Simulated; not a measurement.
Theory: DFT PBE, scalar-relativistic, plane waves, PAW, and for the lanthanide a 4f-in-core norm-conserving potential. All cells share a 690 eV cutoff and Γ-centred k meshes spaced at most about 0.3 Å⁻¹ (about 0.25 or finer for metals, 2π included). No spin polarisation.

Temperature and zero-point effects are left out.

Two relaxed structures of NaSmBr₃:

A.

```xyz
5
Lattice="5.2635 0.0000 0.0000 0.0000 5.2635 0.0000 0.0000 0.0000 5.2635" Properties=species:S:1:pos:R:3 pbc="T T T"
Na    2.6317    2.6317    2.6317
Sm    0.0000    0.0000    0.0000
Br    2.6317    2.6317    0.0000
Br    0.0000    2.6317    2.6317
Br    2.6317    0.0000    2.6317
```

B.

```xyz
5
Lattice="4.9712 0.0000 0.0000 0.0000 4.9712 0.0000 0.0000 0.0000 7.2356" Properties=species:S:1:pos:R:3 pbc="T T T"
Na    2.4856    2.4856    4.2069
Sm    0.0000    0.0000    1.0879
Br    2.4856    2.4856    6.9899
Br    2.4856    0.0000    2.6286
Br    0.0000    2.4856    2.6286
```

Question: Which form is favoured at zero pressure, and by what margin per atom?

Answer: B is lower, by 0.31 eV/atom. A has the cubic perovskite type, space group Pm-3m (No. 221), 29.2 Å³/atom and no gap on its mesh; B has space group P4mm (No. 99), 35.8 Å³/atom and no gap. Counting Br atoms around Na and Sm (those within 1.25 times the shortest such distance or 1.15 times the sum of covalent radii, 1.27 where that leaves under three), A has Na 6, Sm 12 and B has Na 5, Sm 4. The lower one is the more open, so pressure narrows the difference. In A, Na has 6 Br at 2.63 Å; around Sm lie 12 Br at 3.72 Å; Br is surrounded by 2 Na at 2.63 Å, 4 Sm at 3.72 Å and 8 Br at 3.72 Å. In B, around Na lie 5 Br at 2.78–2.94 Å; Sm has 4 Br at 2.92 Å; Br on a site of symmetry 4mm has 1 Na at 2.78 Å, 4 Sm at 3.76 Å and 4 Br at 3.80 Å; 1 more site not described. Both come from invented guesses. The lowest form computed isn't among them: it has the cubic perovskite type, space group Pm-3m (No. 221), 37.6 Å³/atom and lies 112 meV/atom below the best shown.

In Pm-3m, P4mm an odd number of valence electrons (the lanthanide is held trivalent, its 4f shell in the core) allows no gap without spin; another valence of the lanthanide, a larger cell or a magnetic state could open one. Cells relaxed within their symmetry can be saddle points. Some types were kept out of the candidates beforehand, so the set may lack a known form.

The lanthanide is trivalent by construction, without f bands, f moments or other valences.
